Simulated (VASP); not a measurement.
Write the native input for VASP 6.6.1 that does the following.

- Task: single point
- Functional: HSE06
- Potentials or basis: VASP PAW PBE potentials, release 64 (Ge_d, H)
- Cutoff: 520 eV
- k mesh: 6 × 6 × 4
- Occupations: gaussian, width 0.05 eV
- Spin: no spin polarisation
- Grid for exact exchange (PRECFOCK): Fast
- Screening parameter: 0.2 1/A
- Further INCAR settings: ALGO = Normal; EDIFF = 1e-06; NBANDS = 23

GeH:

```
Ge H
1.0
     4.04858    0.00000    0.00000
    -2.02429    3.50617    0.00000
     0.00000    0.00000    4.75599
Ge H
2 2
Direct
  0.33333 0.66667 0.57632
  0.66667 0.33333 0.42368
  0.33333 0.66667 0.90126
  0.66667 0.33333 0.09874
```

Measurements of this composition are mostly on another form, of space group No. 186.

One way to write it, as run:

POSCAR

```
GeH
1.0
    4.0485780000      0.0000000000      0.0000000000
   -2.0242890000      3.5061710000      0.0000000000
    0.0000000000      0.0000000000      4.7559910000
Ge H
2 2
Direct
    0.3333330000      0.6666670000      0.5763170000
    0.6666670000      0.3333330000      0.4236830000
    0.3333330000      0.6666670000      0.9012580000
    0.6666670000      0.3333330000      0.0987420000
```

INCAR.step1

```
ALGO = Normal
EDIFF = 1E-5
ENCUT = 520
GGA = PE
ISIF = 2
ISMEAR = 0
LASPH = True
LCHARG = False
LREAL = False
LWAVE = True
NBANDS = 23
NELM = 60
PREC = Accurate
SIGMA = 0.05
```

INCAR.step2

```
ALGO = Normal
EDIFF = 1E-6
ENCUT = 520
GGA = PE
HFSCREEN = 0.2
ISIF = 2
ISMEAR = 0
ISTART = 1
LASPH = True
LCHARG = False
LHFCALC = True
LREAL = False
LWAVE = False
NBANDS = 23
NELM = 60
PREC = Accurate
PRECFOCK = Fast
SIGMA = 0.05
```

KPOINTS

```
k-points
0
Gamma
  6 6 4
```

Potentials or basis: VASP PAW PBE potentials, release 64 (Ge_d, H).

Run with:

```console
$ cat potpaw_PBE.64/Ge_d/POTCAR potpaw_PBE.64/H/POTCAR > POTCAR
$ cp INCAR.step1 INCAR
$ mpirun -np 1 vasp_std > vasp.out
$ cp INCAR.step2 INCAR
$ mpirun -np 1 vasp_std > vasp.out
```

It gave:

| Quantity | Value |
| --- | --- |
| Pressure | -0.2 GPa |
| Largest force | 0.222 eV/Å |
| Band gap on the k mesh | 1.57 eV, direct |

Caveat: the PAW data sets were made with another functional, which shifts forces and pressure a little.

Wall time 34 min on 1 thread of Intel(R) Xeon(R) 6975P-C (Granite Rapids), with other jobs on the host, peak memory 0.31 GiB.
